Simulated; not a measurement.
## Calculated Br-79 NMR of the central transition for LiAl2H6BrO6

Cell: a computed structure from the Materials Project (it need not be an observed phase) whose atoms were relaxed with PBE, the cell held.

Space group P6_3/mcm (No. 193); a = 5.2035, c = 14.5320 Å, γ = 120.00°.

| site | Wyckoff | site symmetry | x | y | z |
| --- | --- | --- | --- | --- | --- |
| Li | 2b | -3.m | 0.0000 | 0.0000 | 0.5000 |
| Al | 4d | 3.2 | 0.3333 | 0.6667 | 0.5000 |
| H | 12k | ..m | 0.0000 | 0.6833 | 0.8687 |
| Br | 2a | -62m | 0.0000 | 0.0000 | 0.2500 |
| O | 12k | ..m | 0.0000 | 0.6306 | 0.9332 |

One atom of each set is listed.

All values are calculated (DFT, r2SCAN, plane waves and PAW, scalar-relativistic, 500 eV cutoff, Γ-centred 5×5×2 k-points, Fermi–Dirac smearing 0.02 eV), not measured.

Br-79 has I = 3/2 and Q = 308.7 mb (Pyykkö 2018); at 23.5 T its Larmor frequency is ν₀ = 251.5 MHz. Only the quadrupole interaction is simulated: positions count from each site's isotropic chemical shift, and J coupling is left out, as are shift anisotropy and dipolar coupling, which fast spinning averages.

Simulated pattern of one Br site (fast magic-angle spinning, Gaussian broadening 0.3 kHz):

(offset (kHz), height): (-9.403, 0), (-9.032, 4), (-8.661, 6), (-8.290, 6), (-7.919, 6), (-7.548, 6), (-7.177, 7), (-6.806, 7), (-6.435, 7), (-6.064, 10), (-5.693, 77), (-5.322, 74), (-4.951, 53), (-4.580, 47), (-4.209, 44), (-3.838, 43), (-3.467, 43), (-3.096, 44), (-2.725, 47), (-2.354, 53), (-1.983, 64), (-1.612, 100), (-1.241, 83), (-0.870, 1)

**Question.** Which |C_Q| and η does the pattern imply?

**Answer.** The pattern spans 7.79 kHz before broadening and its centre of gravity is at -3.63 kHz, which fixes P_Q; the places of the horns and steps fix η. That gives P_Q = 6.05 MHz, |C_Q| = 6.05 MHz and η = 0.00. The sign of C_Q can't be read from the pattern.

An axis of threefold or higher order runs through Br, so V_zz lies along it and η is zero.

The largest force is 0.5 eV/Å, so the atoms aren't at the calculated equilibrium and relaxing them would move these values.

Time and hardware: the run behind this (32 atoms in its input) needed 32 s of wall time on one thread of Intel Xeon 6975P-C (Granite Rapids), with a peak memory of 1.5 GiB. The command was `dft run input.yaml --threads 1 --pin off --max-ram 2560MiB --backend cpu --events-out ev --progress --plain --runs-dir out`. The host was shared, so the time is rough. The program was a development build.
